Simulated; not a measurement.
Method: DFT PBE, scalar-relativistic, plane waves, PAW. Settings: cutoff 420 eV, Γ-centred meshes spaced at most about 0.3 Å⁻¹, and about 0.25 Å⁻¹ or finer for metals (2π included), Gaussian smearing. No spin polarisation.

Temperature and zero-point effects are left out.

Two forms of Si4Ru were relaxed alike.

A.

```
CELL_PARAMETERS angstrom
3.90557 0.00000 0.00000
0.00000 3.90557 0.00000
0.00000 0.00000 5.22063
ATOMIC_POSITIONS crystal
Si 0.50000 0.00000 0.72340
Si 0.00000 0.50000 0.27660
Si 0.50000 0.00000 0.27660
Si 0.00000 0.50000 0.72340
Ru 0.00000 0.00000 0.00000
```

B.

```
CELL_PARAMETERS angstrom
-3.63623 3.63623 2.94186
3.63623 -3.63623 2.94186
3.63623 3.63623 -2.94186
ATOMIC_POSITIONS crystal
Si 0.03721 0.85750 0.17971
Si 0.07221 0.39250 0.67971
Si 0.60750 0.92779 0.32029
Si 0.67779 0.85750 0.82029
Si 0.14250 0.32221 0.17971
Si 0.71279 0.39250 0.32029
Si 0.60750 0.28721 0.67971
Si 0.14250 0.96279 0.82029
Ru 0.50000 0.50000 0.00000
Ru 0.25000 0.75000 0.50000
```

Question: Which would you expect to be lower, and how large is the difference?

Answer: A is lower, by 47 meV/atom. A has space group P4/mmm (No. 123), 15.9 Å³/atom and no gap on its mesh; B has space group I4_1/amd (No. 141), 15.6 Å³/atom and no gap. A holds Si–Si pairs (shortest 2.33 Å); B holds Si–Si units of three or more atoms (shortest 2.50 Å). In A, Si has 1 Si at 2.33 Å, 2 Ru at 2.43 Å and 5 Si at 2.76–2.89 Å; Ru has 8 Si at 2.43 Å. In B, Si has 2 Ru at 2.41–2.48 Å and 3 Si at 2.50–2.61 Å; Ru is surrounded by 8 Si at 2.41–2.48 Å. Both come from invented guesses. The lowest form computed isn't among them: it has space group P4/mmm (No. 123), 15.6 Å³/atom and lies 95 meV/atom below the best shown.

Cells relaxed within their symmetry can be saddle points. Some types were kept out of the candidates beforehand, so the set may lack a known form.

The preference for A probably comes from the silicon sublattice rather than from Ru–Si bonding, since both forms place eight Si around Ru at nearly the same distances. In A, each Si has one partner at 2.33 Å, about the length of the covalent bond in elemental silicon, while its other Si contacts are much longer and weak. B instead spreads its Si–Si bonding over contacts of 2.50–2.61 Å, all stretched relative to a normal single bond. This suggests that one well-formed pair bond outweighs several weakened, more delocalised ones.

Packing density doesn't explain the order: B is the more compact form yet lies higher, while the lowest form computed matches B's volume per atom. That form also shares A's space group, so the symmetry label alone doesn't identify the favourable arrangement. A is therefore only the better of two unfavourable candidates, and its advantage over B says nothing about whether Si4Ru would resist decomposition into Ru2Si3 and silicon.
